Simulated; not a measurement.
Single points with r2SCAN, PAW, spin-restricted, at the geometries given.

**Question.** Rank them by the largest force on an atom, smallest first.
A.
TaF (500 eV, 11×11×9 mesh on the cell that ran, as a rule the primitive one, fermi-dirac 0.1 eV)
Space group P4/mmm (No. 123). a = 2.912 Å, b = 2.912 Å, c = 3.628 Å, α = 90.00°, β = 90.00°, γ = 90.00°
```tsv
atom	site	symmetry	x	y	z
Ta	1a	4/mmm	0.0000	0.0000	0.0000
F	1d	4/mmm	0.5000	0.5000	0.5000
```
B.
SiTe2 (500 eV, 4×4×4 mesh on the cell that ran, as a rule the primitive one, fermi-dirac 0.0571 eV)
```cif
data_structure
_symmetry_space_group_name_H-M 'P 1'
_symmetry_Int_Tables_number 1
_cell_length_a 6.0376
_cell_length_b 6.0164
_cell_length_c 6.0222
_cell_angle_alpha 105.153
_cell_angle_beta 105.966
_cell_angle_gamma 117.970
_cell_volume 164.95
loop_
_atom_site_label
_atom_site_type_symbol
_atom_site_fract_x
_atom_site_fract_y
_atom_site_fract_z
_atom_site_occupancy
Si1 Si 0.22392 0.21885 0.00842 1
Si2 Si 0.73297 0.78534 0.02131 1
Te1 Te 0.63349 0.15110 0.78648 1
Te2 Te 0.11261 0.29147 0.45128 1
Te3 Te 0.36595 0.88936 0.20467 1
Te4 Te 0.83274 0.65781 0.51499 1
```
C.
Li2AuF6 (500 eV, 8×8×7 mesh on the cell that ran, as a rule the primitive one, fermi-dirac 0.1 eV)
```cif
data_structure
_symmetry_space_group_name_H-M 'P-31m'
_symmetry_Int_Tables_number 162
_cell_length_a 4.9386
_cell_length_b 4.9386
_cell_length_c 4.6213
_cell_angle_alpha 90.000
_cell_angle_beta 90.000
_cell_angle_gamma 120.000
_cell_volume 97.61
loop_
_atom_site_label
_atom_site_type_symbol
_atom_site_symmetry_multiplicity
_atom_site_Wyckoff_symbol
_atom_site_fract_x
_atom_site_fract_y
_atom_site_fract_z
_atom_site_occupancy
F1 F 6 k 0.33300 0.00000 0.24000 1
Li1 Li 2 d 0.33333 0.66667 0.50000 1
Au1 Au 1 a 0.00000 0.00000 0.00000 1
```

**Answer.** A (0.00 eV/Å), B (0.66 eV/Å), C (0.80 eV/Å).

Origins: Li2AuF6, a known structure type with other elements, at an estimated volume; TaF, a known structure type with other elements, at an estimated volume; SiTe2, a known structure type with other elements, at an estimated volume. Caveats for one or more cells: many states at the Fermi level without spin polarisation, so a magnetic state may lie lower; the k mesh is coarse if the cell is a metal.

Run times: 3 timed runs behind this (inputs of 2 to 9 atoms) took 14 to 66 s of wall time each, on one thread (processor not recorded). The program was a development build.
